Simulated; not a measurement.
# Al5Ni3Pd2: stable or not

It was reached by relaxing an invented guess, and it needn't be the stable form of this composition.

Computed with an electronic-structure code, DFT PBE, scalar-relativistic, plane waves, PAW. Plane waves to 420 eV, a 14×14×4 mesh through Γ for the 10-atom cell and 0.10 eV Gaussian smearing; no spin polarisation.

```yaml
crystal:
  lattice:
    - [2.94421, 0.00000, 0.00000]
    - [0.00000, 2.94421, 0.00000]
    - [0.00000, 0.00000, 15.11150]
  atoms:
    - { symbol: Al, position: [0.00000, 0.00000, 0.71902] }
    - { symbol: Al, position: [0.00000, 0.00000, 0.90611] }
    - { symbol: Al, position: [0.00000, 0.00000, 0.09389] }
    - { symbol: Al, position: [0.00000, 0.00000, 0.28098] }
    - { symbol: Al, position: [0.00000, 0.00000, 0.50000] }
    - { symbol: Ni, position: [0.50000, 0.50000, 0.81254] }
    - { symbol: Ni, position: [0.50000, 0.50000, 0.00000] }
    - { symbol: Ni, position: [0.50000, 0.50000, 0.18746] }
    - { symbol: Pd, position: [0.50000, 0.50000, 0.39060] }
    - { symbol: Pd, position: [0.50000, 0.50000, 0.60940] }
```

The zero of energy is the elements' standard structures at the same level; no fitted shifts are applied.

Q: These tests were run: energy against the elements; random kick, then relaxation without symmetry; phonons at Γ; elastic tensor. What do they show?

A:

| test | result |
| --- | --- |
| energy against the elements | −0.73 eV/atom |
| random kick, then relaxation without symmetry | returns |
| phonons at Γ | lowest optical mode 73 cm⁻¹ |
| elastic tensor | least eigenvalue 54 GPa |

It fails none of these tests. Whether a mixture of other phases lies lower isn't tested here. Phonons away from Γ weren't computed.

Trial moments died out on the coarse mesh, so the last step has no spin; another magnetic start might hold. The kick test ran on a coarse mesh. The run for the phonons used a 14×14×4 k mesh and Fermi–Dirac smearing of 0.15 eV. The run for the elastic tensor used a 14×14×4 k mesh and Fermi–Dirac smearing of 0.15 eV.

Wall time of the runs, where recorded: PBE single point (10 atoms), 18 s; PBE cell relaxation (2 runs, 10 atoms), 60 s to 1.9 min each; PBE phonon run, 17 min; PBE elastic-constant run (10 atoms), 18 min. They ran on 4 threads of Arm Neoverse V1. Launch command: `dft run input.yaml --threads 4 --pin off --max-ram 8192MiB --backend cpu --events-out ev --progress --plain --runs-dir out`. The times give a sense of scale, and aren't a controlled comparison. The hosts were shared with other jobs. The program was a development build.
